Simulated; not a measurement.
Here is an unrelaxed guess for LuNO.

```cif
data_structure
_symmetry_space_group_name_H-M 'P 1'
_symmetry_Int_Tables_number 1
_cell_length_a 3.8036
_cell_length_b 3.8036
_cell_length_c 4.1931
_cell_angle_alpha 90.000
_cell_angle_beta 90.000
_cell_angle_gamma 120.000
_cell_volume 52.54
loop_
_atom_site_label
_atom_site_type_symbol
_atom_site_fract_x
_atom_site_fract_y
_atom_site_fract_z
_atom_site_occupancy
Lu1 Lu 0.00000 0.00000 0.50000 1
N1 N 0.66667 0.33333 0.00000 1
O1 O 0.33333 0.66667 0.50000 1
```

Computed with DFT PBE, scalar-relativistic, plane waves, PAW. Settings: cutoff 420 eV, Γ-centred mesh 6×6×4 on the computed 3-atom cell, Gaussian smearing of 0.10 eV; no spin polarisation.

The zero of energy is the elements' standard structures at the same level (N₂, O₂ as molecules); no fitted shifts are applied.

Question: How far from equilibrium is it?

Answer: The pressure is -15.1 GPa (the mean over three directions, positive in compression), the largest force is 0.00 eV/Å (symmetry fixes the atoms), and the energy is −0.48 eV/atom against the elements. The shortest distance is 2.20 Å.

Question: How much does it gain on relaxing, and where does it end?

Answer: Relaxing gains about 0.27 eV/atom (the start's value is from the coarse mesh, so the gain is rough) in 13 ionic steps and ends at −0.75 eV/atom on the finer mesh. The symmetry stays P-6m2 (No. 187). The volume per atom shrinks by 25.9 %, from 17.5 to 13.0 Å³. The shortest distance goes from 2.20 Å (Lu–O) to 2.10 Å (Lu–O). The ratio c/a of the conventional cell changes by a factor of 0.85. Conventional cell: a = 3.630 Å, c = 3.413 Å. Lu has 3 O at 2.10 Å and 6 N at 2.70 Å; N is surrounded by 6 Lu at 2.70 Å and 6 O at 2.70 Å; around O lie 3 Lu at 2.10 Å and 6 N at 2.70 Å.

The last run used a 12×12×14 mesh (in the run's order of axes) for its 3-atom cell and Gaussian smearing of 0.10 eV. The relaxation can't lower the symmetry of the start. A structure relaxed within its symmetry needn't be a true minimum. Another cell of LuNO relaxed alike, in P4/nmm, lies 0.79 eV/atom lower, so this cell isn't the stable form at this level.

Wall-clock times, where recorded: PBE single point (3 atoms), 4 s; PBE cell relaxation (4 runs, 3 to 6 atoms), 8 s to 2.2 min each. They ran on one thread of AMD EPYC 7R43 (Zen 3). Launch command: `dft run input.yaml --threads 1 --pin off --max-ram 2560MiB --backend cpu --events-out ev --progress --plain --runs-dir out`. Each time covers all that its run computed. The hosts were shared with other jobs. The program was a development build.
